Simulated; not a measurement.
Molecular dynamics on a 2×2×1 supercell (16 atoms) of MgCdTe2 (ordering on wurtzite), relaxed with r2SCAN. Forces come from PBEsol in a PAW code: Langevin thermostat and barostat (NPT), 300 K, steps of 3 fs. Spin polarisation is off, nuclei are classical, and the run is far too short for thermal averages. The structure comes from a prototype and may be hypothetical.

```yaml
crystal:
  lattice:
    - [9.2139034296, 0.0, 0.0]
    - [-4.6069517148, 7.979474438, 0.0]
    - [0.0, 0.0, 7.5189829984]
  atoms:
    - { symbol: Mg, position: [0.1666666667, 0.3333333333, -0.0026559972] }
    - { symbol: Cd, position: [0.3333333333, 0.1666666667, 0.5019940847] }
    - { symbol: Te, position: [0.1666666667, 0.3333333333, 0.3707501351] }
    - { symbol: Te, position: [0.3333333333, 0.1666666667, 0.8799117776] }
    - { symbol: Mg, position: [0.1666666667, 0.8333333333, -0.0026559972] }
    - { symbol: Cd, position: [0.3333333333, 0.6666666667, 0.5019940847] }
    - { symbol: Te, position: [0.1666666667, 0.8333333333, 0.3707501351] }
    - { symbol: Te, position: [0.3333333333, 0.6666666667, 0.8799117776] }
    - { symbol: Mg, position: [0.6666666667, 0.3333333333, -0.0026559972] }
    - { symbol: Cd, position: [0.8333333333, 0.1666666667, 0.5019940847] }
    - { symbol: Te, position: [0.6666666667, 0.3333333333, 0.3707501351] }
    - { symbol: Te, position: [0.8333333333, 0.1666666667, 0.8799117776] }
    - { symbol: Mg, position: [0.6666666667, 0.8333333333, -0.0026559972] }
    - { symbol: Cd, position: [0.8333333333, 0.6666666667, 0.5019940847] }
    - { symbol: Te, position: [0.6666666667, 0.8333333333, 0.3707501351] }
    - { symbol: Te, position: [0.8333333333, 0.6666666667, 0.8799117776] }
kpoints:
  mp_grid: { grid: [3, 3, 2] }
hamiltonian:
  xc: pbesol
scf:
  occupations: { method: fermi_dirac, width: 0.026 }
md:
  ensemble: npt_langevin
  temperature: 300
  timestep: 3.0
  n_steps: 40
  initial_velocities: maxwell_boltzmann
  seed: 5671
```

Run as `dft run input.yaml --threads 4 --pin off --max-ram 3686MiB --backend cpu --events-out ev --progress --plain --runs-dir out`.

**Question.** What wall time did it need on 4 threads of AMD EPYC 9R45 96-Core Processor (Zen 5), on a shared host, load about 0.4 per core, and what peak of host memory did it reach?

**Answer.** About 3.7 min, with a peak of 2.5 GiB.

**Question.** How do temperature and energy develop?

**Answer.** The temperature starts at 281 K, is lowest at step 14 (167 K, 42 fs) and ends at 268 K. The atoms start on their lattice sites with kinetic energy alone, so much of it first passes into potential energy.

| step | t (fs) | T (K) | free energy F from step 0 (meV/atom) | kinetic energy (meV/atom) | pressure (GPa) | volume (Å³/atom) | largest force (eV/Å) |
| --- | --- | --- | --- | --- | --- | --- | --- |
| 0 | 0 | 281 | 0.0 | 36.4 | -0.74 | 34.55 | 0.11 |
| 1 | 3 | 290 | 0.2 | 37.5 | -0.73 | 34.55 | 0.15 |
| 2 | 6 | 259 | 0.8 | 33.5 | -0.74 | 34.55 | 0.20 |
| 3 | 9 | 261 | 1.6 | 33.8 | -0.72 | 34.54 | 0.26 |
| 4 | 12 | 245 | 2.7 | 31.7 | -0.68 | 34.52 | 0.36 |
| 5 | 15 | 203 | 4.1 | 26.3 | -0.65 | 34.49 | 0.46 |
| 6 | 18 | 218 | 5.7 | 28.1 | -0.58 | 34.45 | 0.55 |
| 7 | 21 | 176 | 7.4 | 22.8 | -0.53 | 34.40 | 0.63 |
| 8 | 24 | 186 | 9.0 | 24.1 | -0.46 | 34.36 | 0.71 |
| 9 | 27 | 200 | 10.7 | 25.9 | -0.39 | 34.31 | 0.79 |
| 10 | 30 | 201 | 12.4 | 26.0 | -0.32 | 34.28 | 0.89 |
| 11 | 33 | 203 | 14.1 | 26.3 | -0.26 | 34.24 | 0.98 |
| 12 | 36 | 189 | 15.8 | 24.4 | -0.19 | 34.20 | 1.07 |
| 13 | 39 | 183 | 17.4 | 23.6 | -0.11 | 34.14 | 1.16 |
| 14 | 42 | 167 | 19.0 | 21.6 | -0.02 | 34.07 | 1.26 |
| 15 | 45 | 202 | 20.2 | 26.1 | 0.08 | 34.01 | 1.35 |
| 16 | 48 | 211 | 21.3 | 27.3 | 0.14 | 33.97 | 1.42 |
| 17 | 51 | 240 | 21.9 | 31.1 | 0.20 | 33.93 | 1.47 |
| 18 | 54 | 271 | 22.2 | 35.1 | 0.25 | 33.90 | 1.49 |
| 19 | 57 | 276 | 22.1 | 35.6 | 0.29 | 33.86 | 1.50 |
| 20 | 60 | 281 | 21.7 | 36.3 | 0.32 | 33.83 | 1.48 |
| 21 | 63 | 267 | 21.0 | 34.5 | 0.32 | 33.80 | 1.44 |
| 22 | 66 | 283 | 20.5 | 36.6 | 0.34 | 33.77 | 1.36 |
| 23 | 69 | 309 | 19.9 | 40.0 | 0.37 | 33.75 | 1.27 |
| 24 | 72 | 327 | 19.4 | 42.3 | 0.39 | 33.72 | 1.14 |
| 25 | 75 | 346 | 19.0 | 44.8 | 0.42 | 33.68 | 0.99 |
| 26 | 78 | 349 | 18.7 | 45.1 | 0.43 | 33.66 | 0.83 |
| 27 | 81 | 364 | 18.4 | 47.0 | 0.44 | 33.64 | 0.71 |
| 28 | 84 | 325 | 18.3 | 42.0 | 0.43 | 33.63 | 0.74 |
| 29 | 87 | 348 | 18.3 | 45.0 | 0.45 | 33.60 | 0.74 |
| 30 | 90 | 341 | 18.4 | 44.1 | 0.48 | 33.57 | 0.72 |
| 31 | 93 | 339 | 18.7 | 43.8 | 0.50 | 33.55 | 0.69 |
| 32 | 96 | 312 | 18.8 | 40.4 | 0.50 | 33.54 | 0.68 |
| 33 | 99 | 300 | 19.0 | 38.8 | 0.50 | 33.54 | 0.69 |
| 34 | 102 | 305 | 19.5 | 39.4 | 0.49 | 33.55 | 0.70 |
| 35 | 105 | 292 | 20.2 | 37.8 | 0.46 | 33.58 | 0.73 |
| 36 | 108 | 277 | 21.1 | 35.8 | 0.42 | 33.61 | 0.76 |
| 37 | 111 | 258 | 21.9 | 33.3 | 0.39 | 33.64 | 0.80 |
| 38 | 114 | 245 | 22.5 | 31.6 | 0.35 | 33.67 | 0.84 |
| 39 | 117 | 251 | 23.1 | 32.4 | 0.33 | 33.69 | 0.88 |
| 40 | 120 | 268 | 23.9 | 34.7 | 0.31 | 33.72 | 0.91 |

Positions (Å) and forces (eV/Å) at step 40:
```
cell (Å): 9.140 0.000 0.000; -4.570 7.915 0.000; 0.000 0.000 7.458
Mg   0.043   2.764  -0.060     0.242   0.477  -0.136
Cd   2.119   1.219   3.742     0.217   0.439  -0.218
Te  -0.123   2.618   2.711     0.502   0.313   0.190
Te   2.320   1.374   6.511    -0.339   0.178   0.104
Mg  -2.123   6.776   0.126    -0.047  -0.256  -0.438
Cd   0.063   5.332   3.622     0.161  -0.304   0.095
Te  -2.251   6.557   2.800    -0.368  -0.047   0.183
Te   0.081   5.546   6.415     0.313  -0.456   0.489
Mg   4.464   2.711   0.044     0.465   0.083   0.205
Cd   6.837   1.297   3.766    -0.329   0.191   0.382
Te   4.510   2.685   2.888    -0.191  -0.519  -0.277
Te   6.911   1.516   6.658    -0.362  -0.375  -0.414
Mg   2.511   6.704  -0.087    -0.184   0.025   0.126
Cd   4.576   5.226   3.912     0.060   0.193  -0.674
Te   2.397   6.622   2.837     0.008  -0.137  -0.495
Te   4.813   5.313   6.554    -0.149   0.193   0.878
```
